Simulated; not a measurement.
Level of theory: DFT PBE, scalar-relativistic, plane waves, PAW. All cells share a 420 eV cutoff and Γ-centred k meshes spaced at most about 0.3 Å⁻¹ (about 0.25 or finer for metals, 2π included). Spin is collinear.

All energies are static (0 K, no zero-point motion).

Question: Order these relaxed structures of NaEuC₄ by energy, lowest first, with the energy over the lowest of them.
1. (parallel moments up to 6.6 μB) Space group F-43m (No. 216), cubic, a = 7.275 Å. Na is surrounded by 4 C at 2.21 Å, 12 C at 3.58 Å and 6 Eu at 3.64 Å; Eu is surrounded by 12 C at 2.97 Å and 6 Na at 3.64 Å; C has 3 C at 1.54 Å, 1 Na at 2.21 Å and 3 Eu at 2.97 Å.
2. (parallel moments up to 6.4 μB) Space group F-43m (No. 216), cubic, a = 6.677 Å. Na has 4 Eu at 2.89 Å and 12 C at 2.89 Å; around Eu lie 12 C at 2.73 Å and 4 Na at 2.89 Å; C is surrounded by 3 C at 1.56 Å, 3 Eu at 2.73 Å and 3 Na at 2.89 Å.
3. (parallel moments up to 6.5 μB) Space group P6/mmm (No. 191), hexagonal, a = 2.695 Å, c = 10.714 Å. Around Na lie 6 Na at 2.70 Å; Eu is surrounded by 6 Eu at 2.70 Å and 12 C at 2.77 Å; C is surrounded by 3 C at 1.56 Å, 6 C at 2.70 Å and 3 Eu at 2.77 Å.

Answer: 3 (0 meV/atom), 1 (296 meV/atom), 2 (347 meV/atom). Counting C atoms around Eu and Na (those within 1.25 times the shortest such distance or 1.15 times the sum of covalent radii; the shortest distance is added where it is long for a bond): cell 3 has Na 12 from 3.4 Å, Eu 12; cell 1 has Na 4, Eu 12; cell 2 has Na 12 from 2.9 Å, Eu 12. Cell 3 holds C–C nets (shortest 1.56 Å); cell 1 holds C–C units of three or more atoms (shortest 1.54 Å); cell 2 holds C–C units of three or more atoms (shortest 1.56 Å). All come from invented guesses. The lowest form computed isn't among them: it has space group P4/mmm (No. 123), 16.5 Å³/atom and lies 172 meV/atom below the best shown. Even the lowest of the cells shown lies +0.70 eV/atom against the elements.

Weakly bound directions are ill-defined at this level, which has no dispersion term (P6/mmm), and this can change margins and order among such cells. The 4f shell of Eu is treated without a Hubbard U, which places its levels poorly. Another magnetic order may lie lower. Cells relaxed within their symmetry can be saddle points. Some structure types and database cells were kept out of the candidates from the start, so a known form may be missing.
